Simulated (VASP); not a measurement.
# SrTe (P4/mmm) in VASP: settings compared

The runs below take SrTe through single point, with r2SCAN, HSE06, PBE.

Program: VASP 6.6.1. These are calculated values, not measurements. Logs are shortened: lines on timing, memory, paths and dates and some standing lists are left out, and cuts for length are marked.

**1. The cell of the first run**

Symmetry: P4/mmm, No. 123, tetragonal system. Conventional cell: a = 4.055 Å, b = 4.055 Å, c = 4.080 Å, α = 90.00°, β = 90.00°, γ = 90.00°. Around Sr (site symmetry 4/mmm) lie 8 Te at 3.52 Å. Te (site symmetry 4/mmm) has 8 Sr at 3.52 Å as nearest neighbours.

The cell was built by a generator and needn't be a form met in nature.

**2. Single point, r2SCAN (epitaxial_xy strain -0.6%)**

Input file POSCAR:

```
SrTe
1.0
    4.0553110058      0.0000000000      0.0000000000
    0.0000000000      4.0553110058      0.0000000000
    0.0000000000      0.0000000000      4.0803689459
Sr Te
1 1
Direct
    0.0000000000      0.0000000000      0.0000000000
    0.5000000000      0.5000000000      0.5000000000
```

Input file INCAR.step1:

```
SYSTEM = SrTe
PREC = Accurate ; ENCUT = 520
ISMEAR = 0 ; SIGMA = 0.01
LREAL = .False. ; LASPH = .True.
NELM = 100 ; NBANDS = 15
GGA = PE ; ALGO = Normal
EDIFF = 1E-4 ; LWAVE = .True.
LCHARG = .False.
```

Input file INCAR.step2:

```
SYSTEM = SrTe
PREC = Accurate ; ENCUT = 520
EDIFF = 1E-6 ; ISMEAR = 0
SIGMA = 0.01 ; LREAL = .False.
LASPH = .True. ; NELM = 100
ALGO = Normal ; ISIF = 2
LWAVE = .False. ; LCHARG = .False.
METAGGA = R2SCAN ; LMIXTAU = .True.
NBANDS = 15 ; ISTART = 1
```

Input file KPOINTS:

```
Automatic mesh
0
Gamma
  6 6 6
  0 0 0
```

Potentials or basis: VASP PAW PBE potentials, release 64 (Sr_sv, Te).

Command:

```
$ cat potpaw_PBE.64/Sr_sv/POTCAR potpaw_PBE.64/Te/POTCAR > POTCAR
$ cp INCAR.step1 INCAR
$ mpirun -np 1 vasp_std > vasp.out
$ cp INCAR.step2 INCAR
$ mpirun -np 1 vasp_std > vasp.out
```

OUTCAR:

```text
SYSTEM = SrTe
   PREC = Accurate
   ENCUT = 520
   EDIFF = 1E-6
   ISMEAR = 0
   LREAL = .False.
   LASPH = .True.
   NELM = 100
   ISIF = 2
   METAGGA = R2SCAN
   ISTART = 1

 ion  position               nearest neighbor table
   1  0.000  0.000  0.000-   2 3.52   2 3.52   2 3.52   2 3.52   2 3.52   2 3.52   2 3.52   2 3.52

   2  0.500  0.500  0.500-   1 3.52   1 3.52   1 3.52   1 3.52   1 3.52   1 3.52   1 3.52   1 3.52

  LATTYP: Found a simple tetragonal cell.
 ALAT       =     4.0553110058
 C/A-ratio  =     1.0061790428

  Lattice vectors:

 A1 = (   4.0553110058,   0.0000000000,   0.0000000000)
 A2 = (   0.0000000000,   4.0553110058,   0.0000000000)
 A3 = (   0.0000000000,   0.0000000000,   4.0803689459)

Analysis of symmetry for initial positions (statically):
=====================================================================
 Subroutine PRICEL returns:
 Original cell was already a primitive cell.

 Routine SETGRP: Setting up the symmetry group for a
 simple tetragonal supercell.

 Subroutine GETGRP returns: Found 16 space group operations
 (whereof 16 operations were pure point group operations)
 out of a pool of 16 trial point group operations.

The static configuration has the point symmetry D_4h.

Analysis of symmetry for dynamics (positions and initial velocities):
=====================================================================
 Subroutine PRICEL returns:
 Original cell was already a primitive cell.

 Routine SETGRP: Setting up the symmetry group for a
 simple tetragonal supercell.

 Subroutine GETGRP returns: Found 16 space group operations
 (whereof 16 operations were pure point group operations)
 out of a pool of 16 trial point group operations.

The dynamic configuration has the point symmetry D_4h.

 Subroutine INISYM returns: Found 16 space group operations
 (whereof 16 operations are pure point group operations),
 and found     1 'primitive' translations

----------------------------------------------------------------------------------------

                                     Primitive cell

  volume of cell :      67.1039

  direct lattice vectors                    reciprocal lattice vectors
     4.055311006  0.000000000  0.000000000     0.246590212  0.000000000  0.000000000
     0.000000000  4.055311006  0.000000000     0.000000000  0.246590212  0.000000000
     0.000000000  0.000000000  4.080368946     0.000000000  0.000000000  0.245075878

  length of vectors
     4.055311006  4.055311006  4.080368946     0.246590212  0.246590212  0.245075878

  position of ions in fractional coordinates (direct lattice)
     0.000000000  0.000000000  0.000000000
     0.500000000  0.500000000  0.500000000

  ion indices of the primitive-cell ions
   primitive index   ion index
                 1           1
                 2           2

----------------------------------------------------------------------------------------

 KPOINTS: Automatic mesh

Automatic generation of k-mesh.
 Grid dimensions read from file:
 generate k-points for:    6    6    6

 Generating k-lattice:

  Cartesian coordinates                     Fractional coordinates (reciprocal lattice)
     0.041098369  0.000000000  0.000000000     0.166666667  0.000000000  0.000000000
     0.000000000  0.041098369  0.000000000     0.000000000  0.166666667  0.000000000
     0.000000000  0.000000000  0.040845980     0.000000000  0.000000000  0.166666667

  Length of vectors
     0.041098369  0.041098369  0.040845980

  Shift w.r.t. Gamma in fractional coordinates (k-lattice)
     0.000000000  0.000000000  0.000000000

 Subroutine IBZKPT returns following result:
 ===========================================

 Found     40 irreducible k-points:

 Following reciprocal coordinates:
            Coordinates               Weight
  0.000000  0.000000  0.000000      1.000000
  0.166667  0.000000  0.000000      4.000000
  0.333333  0.000000  0.000000      4.000000
  0.500000  0.000000  0.000000      2.000000
  0.166667  0.166667  0.000000      4.000000
  0.333333  0.166667  0.000000      8.000000
[... 16 lines left out ...]
  0.333333  0.000000  0.333333      8.000000
  0.500000  0.000000  0.333333      4.000000
 [... further k-points ...]
   k-points           NKPTS =     40   k-points in BZ     NKDIM =     40   number of bands    NBANDS=     15
   number of dos      NEDOS =    301   number of ions     NIONS =      2
   total plane-waves  NPLWV =  27000
   dimension x,y,z NGX =    30 NGY =   30 NGZ =   30
   dimension x,y,z NGXF=    60 NGYF=   60 NGZF=   60
   ions per type =               1   1
   NGX,Y,Z   is equivalent  to a cutoff of  12.30, 12.30, 12.22 a.u.
   NGXF,Y,Z  is equivalent  to a cutoff of  24.60, 24.60, 24.45 a.u.
 SYSTEM =  SrTe
   PREC   = accura    normal or accurate (medium, high low for compatibility)
   ISTART =      1    job   : 0-new  1-cont  2-samecut
   ICHARG =      0    charge: 1-file 2-atom 10-const
   ISPIN  =      1    spin polarized calculation?
   LNONCOLLINEAR =      F non collinear calculations
   LSORBIT =      F    spin-orbit coupling
   LASPH  =      T    aspherical Exc in radial PAW
   ENCUT  =  520.0 eV  38.22 Ry    6.18 a.u.   7.54  7.54  7.59*2*pi/ulx,y,z
   NELM   =    100;   NELMIN=  2; NELMDL=  0     # of ELM steps
   EDIFF  = 0.1E-05   stopping-criterion for ELM
   LREAL  =      F    real-space projection
   EDIFFG = 0.1E-04   stopping-criterion for IOM
   NSW    =      0    number of steps for IOM
   IBRION =     -1    ionic relax: 0-MD 1-quasi-New 2-CG
   NFREE  =      0    steps in history (QN), initial steepest desc. (CG)
   ISIF   =      2    stress and relaxation
   ISYM   =      2    0-nonsym 1-usesym 2-fastsym
   POTIM  = 0.5000    time-step for ionic-motion
   TEBEG  =    0.0;   TEEND  =   0.0 temperature during run
   PSTRESS=    0.0 pullay stress
   NELECT =      16.0000    total number of electrons
   NUPDOWN=      -1.0000    fix difference up-down
   EMIN   =  10.00;   EMAX   =-10.00  energy-range for DOS
   EFERMI =   0.00;   METHOD = LEGACY
   ISMEAR =     0;   SIGMA  =   0.01  broadening in eV -4-tet -1-fermi 0-gaus
   EFERMI_NEDOS =   21; number of points for ismear=-14 and -15
   IALGO  =     38    algorithm
   IMIX   =      4    mixing-type and parameters
     AMIX     =   0.40;   BMIX     =  1.00
     AMIX_MAG =   1.60;   BMIX_MAG =  1.00
  volume/ion in A,a.u.               =      33.55       226.42
  Fermi-wavevector in a.u.,A,eV,Ry     =   1.015155  1.918364 14.021336  1.030539
  Thomas-Fermi vector in A             =   2.148424
   LORBIT       =      0    0 simple, 1 ext, 2 COOP (PROOUT), +10 PAW based schemes
   METAGGA = R2SCAN    functional components
   LHFCALC =     F    Hartree Fock is set to
   AEXX    =    0.0000 exact exchange contribution
   IVDW    =     0    specifies the selected vdW correction
   LEPSILON=     F    determine dielectric tensor
   LRPA    =     F    only Hartree local field effects (RPA)
 non-spin polarized calculation
 Gauss-broadening in eV      SIGMA  =   0.01
  energy-cutoff  :      520.00
  volume of cell :       67.10
 maximum number of plane-waves:      1856
   NGX = 15   NGY = 15   NGZ = 15

 number of electron      16.0000000 magnetization

 Free energy of the ion-electron system (eV)
  ---------------------------------------------------
  ext. energy  EPLUGINS =         0.00000000
  ---------------------------------------------------
  free energy    TOTEN  =       -44.04990081 eV

  energy without entropy =      -44.04990081  energy(sigma->0) =      -44.04990081

 E-fermi :   4.6581     XC(G=0):  -9.4045

 val. band max:        4.5483078665   @ k =   0.5000   0.0000   0.5000
 cond. band min:       5.3921935426   @ k =   0.5000   0.0000   0.5000
 fundamental gap:      0.8438856761
 Fermi energy:         4.6580862453

 k-point     1 :       0.0000    0.0000    0.0000
  band No.  band energies     occupation
      1     -32.8105      2.00000
      2     -14.1195      2.00000
      3     -14.1195      2.00000
      4     -14.1192      2.00000
      5      -6.9439      2.00000
      6       3.7267      2.00000
      7       3.7986      2.00000
      8       3.7986      2.00000
      9       5.7658      0.00000
     10       5.7807      0.00000
     11       7.1053      0.00000
     12       9.6261      0.00000
     13       9.6261      0.00000
     14       9.6653      0.00000
     15      13.5090      0.00000

 k-point     2 :       0.1667    0.0000    0.0000
  band No.  band energies     occupation
      1     -32.8080      2.00000
      2     -14.1729      2.00000
      3     -14.1143      2.00000
      4     -14.1139      2.00000
      5      -6.7790      2.00000
      6       2.4107      2.00000
      7       3.6735      2.00000
      8       3.7473      2.00000
      9       5.9544      0.00000
     10       6.6089      0.00000
     11       8.2762      0.00000
     12       9.7148      0.00000
     13       9.7240      0.00000
     14       9.7578      0.00000
     15      12.3093      0.00000

 k-point     3 :       0.3333    0.0000    0.0000
  band No.  band energies     occupation
      1     -32.8032      2.00000
      2     -14.2768      2.00000
      3     -14.1039      2.00000
      4     -14.1033      2.00000
      5      -6.4110      2.00000
      6       0.7968      2.00000
      7       3.5613      2.00000
      8       3.6384      2.00000
      9       6.4284      0.00000
     10       8.0555      0.00000
     11       9.8583      0.00000
     12       9.9096      0.00000
     13      10.1718      0.00000
     14      10.1901      0.00000
     15      10.6656      0.00000
[... 343 lines left out ...]
 k-point    23 :       0.3333    0.0000    0.3333
  band No.  band energies     occupation
      1     -32.7967      2.00000
      2     -14.2476      2.00000
      3     -14.2318      2.00000
      4     -14.0918      2.00000
      5      -6.1526      2.00000
      6       1.2915      2.00000
      7       1.7574      2.00000
      8       4.0606      2.00000
      9       6.4323      0.00000
     10       8.1625      0.00000
     11       8.3348      0.00000
     12       9.4299      0.00000
     13       9.6032      0.00000
     14      10.4626      0.00000
     15      12.9688      0.00000

 k-point    24 :       0.5000    0.0000    0.3333
  band No.  band energies     occupation
      1     -32.7943      2.00000
      2     -14.2893      2.00000
      3     -14.2240      2.00000
      4     -14.0875      2.00000
      5      -6.0526      2.00000
      6       1.0098      2.00000
      7       1.8411      2.00000
      8       4.2320      2.00000
      9       6.0143      0.00000
     10       8.2151      0.00000
     11       8.3365      0.00000
     12       8.6600      0.00000
     13       9.9498      0.00000
     14      11.1724      0.00000
     15      12.3160      0.00000

 [... further k-points ...]
[... 5 lines left out ...]
  --------------------------------------------------------------------------------------
  -------------------------------------------------------------------------------------
  Total        0.3208492      0.3208492      0.0507755      0.0000000      0.0000000      0.0000000
  in kB        7.6606174      7.6606174      1.2123191      0.0000000      0.0000000      0.0000000
  external PRESSURE =       5.5111846 kB  Pullay stress =       0.0000000 kB

 VOLUME and BASIS-vectors are now :
 -----------------------------------------------------------------------------
  energy-cutoff  :      520.00
  volume of cell :       67.10
      direct lattice vectors                 reciprocal lattice vectors
     4.055311006  0.000000000  0.000000000     0.246590212  0.000000000  0.000000000
     0.000000000  4.055311006  0.000000000     0.000000000  0.246590212  0.000000000
     0.000000000  0.000000000  4.080368946     0.000000000  0.000000000  0.245075878

 POSITION                                       TOTAL-FORCE (eV/Angst)
 -----------------------------------------------------------------------------------
      0.00000      0.00000      0.00000         0.000000      0.000000      0.000000
      2.02766      2.02766      2.04018         0.000000      0.000000      0.000000
 -----------------------------------------------------------------------------------
    total drift:                                0.000000     -0.000000     -0.000000

  FREE ENERGIE OF THE ION-ELECTRON SYSTEM (eV)
  ---------------------------------------------------
  free  energy   TOTEN  =       -44.0499008057 eV

  energy  without entropy=      -44.0499008057  energy(sigma->0) =      -44.04990081
```

Wall time 71 s (1 thread of Intel Xeon Platinum 8559C (Emerald Rapids), shared host); peak memory 0.19 GiB.

What came out:

```yaml
Free_energy: -44.0499 eV
Pressure: 0.6 GPa
Band_gap_on_the_k_mesh: 0.84 eV, direct
```

Caveat: the PAW data sets were made with another functional, which shifts forces and pressure a little; spin-orbit coupling is left out, which moves the levels of the heavy elements. A k mesh can miss the band edges.

**3. Single point, HSE06 (shear_xy strain +2.3%)**

Input file POSCAR:

```
SrTe
1.0
    4.0789690261      0.0469081438      0.0000000000
    0.0469081438      4.0789690261      0.0000000000
    0.0000000000      0.0000000000      4.0789690261
Sr Te
1 1
Direct
    0.0000000000      0.0000000000      0.0000000000
    0.5000000000      0.5000000000      0.5000000000
```

Input file INCAR.step1:

```
  ALGO = Normal
  EDIFF = 1E-5
  ENCUT = 520
  GGA = PE
  ISIF = 2
  ISMEAR = 0
  LASPH = T
  LCHARG = F
  LREAL = F
  LWAVE = T
  NBANDS = 15
  NELM = 100
  PREC = Accurate
  SIGMA = 0.01
```

Input file INCAR.step2:

```
  ALGO = Normal
  EDIFF = 1E-6
  ENCUT = 520
  GGA = PE
  HFSCREEN = 0.2079
  ISIF = 2
  ISMEAR = 0
  ISTART = 1
  LASPH = T
  LCHARG = F
  LHFCALC = T
  LREAL = F
  LWAVE = F
  NBANDS = 15
  NELM = 100
  PREC = Accurate
  PRECFOCK = Normal
  SIGMA = 0.01
```

Input file KPOINTS:

```
k-points
0
Gamma
  4 4 4
```

Potentials or basis: VASP PAW PBE potentials, release 64 (Sr_sv, Te).

Command:

```
$ cat potpaw_PBE.64/Sr_sv/POTCAR potpaw_PBE.64/Te/POTCAR > POTCAR
$ cp INCAR.step1 INCAR
$ mpirun -np 1 vasp_std > vasp.out
$ cp INCAR.step2 INCAR
$ mpirun -np 1 vasp_std > vasp.out
```

It took 9.8 min on 1 thread of Intel Xeon Platinum 8559C (Emerald Rapids), shared host; peak memory 0.29 GiB.

It converged, with:

```yaml
Free_energy: -8.8976 eV
Pressure: -0.1 GPa
Band_gap_on_the_k_mesh: 1.09 eV, direct
```

Stress tensor (GPa, compression positive):
```
-0.10 -0.06  0.00
-0.06 -0.10  0.00
 0.00  0.00 -0.09
```

Levels at points of the mesh, in eV from the valence-band top:
```csv
k point,band 4,band 5,band 6,band 7,band 8,band 9,band 10,band 11,band 12,band 13
"(0.00, 0.00, 0.00)",-19.34,-12.09,-0.85,-0.81,-0.78,1.59,1.59,2.39,5.56,5.63
"(0.50, 0.00, 0.00)",-19.31,-11.30,-4.68,-1.02,-1.02,2.69,4.84,5.64,6.04,6.19
"(0.50, 0.50, 0.00)",-19.30,-11.09,-3.35,-3.25,0.00,1.09,3.64,3.89,3.90,7.23
"(0.00, 0.00, 0.50)",-19.31,-11.31,-4.68,-1.12,-0.91,2.68,4.85,5.64,5.95,6.28
"(0.50, 0.00, 0.50)",-19.30,-11.09,-3.30,-3.30,0.00,1.09,3.60,3.90,3.93,7.24
"(0.50, 0.50, 0.50)",-19.45,-10.53,-3.59,-3.58,-3.57,3.89,4.01,4.12,7.41,7.41
```

Caveat: the PAW data sets were made with another functional, which shifts forces and pressure a little; spin-orbit coupling is left out, which moves the levels of the heavy elements. A k mesh can miss the band edges.

**4. Single point, PBE (epitaxial_xy strain -0.6%)**

Input file INCAR:

```
SYSTEM = SrTe
  PREC = Accurate
  ENCUT = 520
  EDIFF = 1E-6
  ISMEAR = -1
  SIGMA = 0.02
  LREAL = .FALSE.
  LASPH = .TRUE.
  NELM = 100
  ALGO = Normal
  ISIF = 2
  LWAVE = .FALSE.
  LCHARG = .FALSE.
  GGA = PE
  NBANDS = 15
```

Input file KPOINTS:

```
Automatic mesh
0
G
  6 6 6
  0 0 0
```

Input file POSCAR:

```
SrTe
1.0
    4.0553110058      0.0000000000      0.0000000000
    0.0000000000      4.0553110058      0.0000000000
    0.0000000000      0.0000000000      4.0803689459
Sr Te
1 1
Direct
    0.0000000000      0.0000000000      0.0000000000
    0.5000000000      0.5000000000      0.5000000000
```

Command:

```
$ cat potpaw_PBE.64/Sr_sv/POTCAR potpaw_PBE.64/Te/POTCAR > POTCAR
$ mpirun -np 1 vasp_std > vasp.out
```

It took 19 s on 1 thread of Intel Xeon Platinum 8559C (Emerald Rapids), shared host; peak memory 0.19 GiB.

It converged, with:

```
Free energy            : -7.7768 eV
Pressure               : 0.8 GPa
Band gap on the k mesh : 0.41 eV, direct
```

Stress tensor (GPa, compression positive):
```
0.95 0.00 0.00
0.00 0.95 0.00
0.00 0.00 0.36
```

Levels at points of the mesh, in eV from the valence-band top:
| k point | band 5 | band 6 | band 7 | band 8 | band 9 | band 10 | band 11 | band 12 |
| --- | --- | --- | --- | --- | --- | --- | --- | --- |
| (0.00, 0.00, 0.00) | -11.15 | -0.80 | -0.73 | -0.73 | 0.83 | 0.85 | 1.76 | 4.61 |
| (0.50, 0.00, 0.00) | -10.43 | -4.37 | -1.05 | -0.97 | 1.78 | 4.18 | 4.89 | 4.97 |
| (0.50, 0.50, 0.00) | -10.24 | -3.04 | -3.04 | -0.05 | 0.44 | 2.80 | 2.99 | 2.99 |
| (0.00, 0.00, 0.50) | -10.45 | -4.37 | -0.99 | -0.99 | 1.76 | 4.20 | 4.90 | 4.99 |
| (0.50, 0.00, 0.50) | -10.26 | -3.05 | -3.03 | 0.00 | 0.41 | 2.86 | 3.03 | 3.06 |
| (0.50, 0.50, 0.50) | -9.74 | -3.37 | -3.37 | -3.36 | 3.33 | 3.34 | 3.34 | 6.24 |

Caveat: spin-orbit coupling is left out, which moves the levels of the heavy elements. A k mesh can miss the band edges.

**5. Summary**

```tsv
level	cell	k mesh	smearing	exchange at q = 0	grid for exact exchange (PRECFOCK)	screening parameter	gap on the mesh (eV)	pressure (GPa)
r2SCAN	epitaxial_xy strain -0.6%	6 × 6 × 6	gaussian 0.01 eV	-	-	-	0.84	0.6
HSE06	shear_xy strain +2.3%	4 × 4 × 4	gaussian 0.01 eV	truncated	Normal	0.2079 1/A	1.09	-0.1
PBE	epitaxial_xy strain -0.6%	6 × 6 × 6	fermi-dirac 0.02 eV	-	-	-	0.41	0.8
```

Alike in all rows: task single point; potentials or basis VASP PAW PBE potentials, release 64 (Sr_sv, Te); no spin polarisation; cutoff (eV) 520.

Caveats: spin-orbit coupling is left out, which moves the levels of the heavy elements; the PAW data sets were made with another functional, which shifts forces and pressure a little (some runs).

Total energies depend on the potentials used, so only differences within one code and one set of settings carry meaning.
